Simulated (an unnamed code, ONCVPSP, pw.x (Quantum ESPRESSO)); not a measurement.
molybdenum: does the ONCV potential hold in the solid?

```json
{
 "Element": "molybdenum (Mo)",
 "Generator": "ONCVPSP 4.0.1.1 (patched build)",
 "Type": "optimised norm-conserving Vanderbilt (ONCV)",
 "Functional": "LDA (Perdew-Wang 92)",
 "Relativity": "scalar-relativistic",
 "Frozen core": "[Ar] 3d10",
 "Valence charge": "14",
 "Reference configuration": "4s2 4p6 4d5 5s0.5 5p0.5",
 "Partial waves": "4s+5s: rc 1.75 bohr, ncon 4, nbas 8, qcut 8.9 1/bohr, 2 projectors; 4p+5p: rc 2.40 bohr, ncon 3, nbas 7, qcut 5.9 1/bohr, 2 projectors; 4d: rc 2.45 bohr, ncon 4, nbas 9, qcut 6.7 1/bohr, 3 projectors, debl 1.9 Ha",
 "Local potential": "polynomial inside 1.20 bohr (lpopt 5, dvloc0 6 Ha)",
 "Core correction": "Teter function fitted to the true core (icmod 2), fcfact 0.3"
}
```

Crystal test: bcc Mo in pw.x 7.5, no spin, 15³ k-points, Fermi–Dirac smearing 0.01 Ry, cutoffs 65/260 Ry. The reference is all-electron LAPW (unnamed code) with the same functional, mesh and smearing; V0 and B0 come from Birch–Murnaghan fits to the pressures at five volumes. Errors are pseudo minus all-electron; Δ is the rms difference of the E(V) curves that follow from these fits, minima aligned, over ±6 % about the mean V0. Mesh and smearing are coarse, so the numbers serve the comparison and aren't converged zero-temperature values; the lattice is a test structure that the element need not adopt.

| V (Å³/atom) | P all-electron (GPa) | P pseudo (GPa) |
| --- | --- | --- |
| 14.314 | 16.92 | 17.99 |
| 14.690 | 8.05 | 9.04 |
| 15.067 | 0.24 | 1.14 |
| 15.444 | -6.63 | -5.81 |
| 15.820 | -12.67 | -11.93 |

All-electron: a0 = 3.113 Å (V0 = 15.08 Å³/atom), B0 = 291.6 GPa.

Pseudopotential: mean pressure error (GPa): +0.90; a0 (Å): 3.116; a0 error (%): +0.10; B0 error (%): -0.1; Δ (meV/atom): 3.0.

Task: At the middle volume, how do free energy and pressure move when the wave cutoff is lowered (ecutrho kept at four times it)?

Result:

```json
{"cutoff (Ry)": "29", "shift of F (meV/atom)": "+1675.4", "shift of P (GPa)": "-60.21"}
{"cutoff (Ry)": "39", "shift of F (meV/atom)": "+256.8", "shift of P (GPa)": "-14.11"}
{"cutoff (Ry)": "52", "shift of F (meV/atom)": "+13.0", "shift of P (GPa)": "-1.18"}
```

The run at the middle volume (120 k-points, 10 iterations) took about 48 s on one core of a shared host (Neoverse-N1, 64 threads, 124 GiB, load 61).
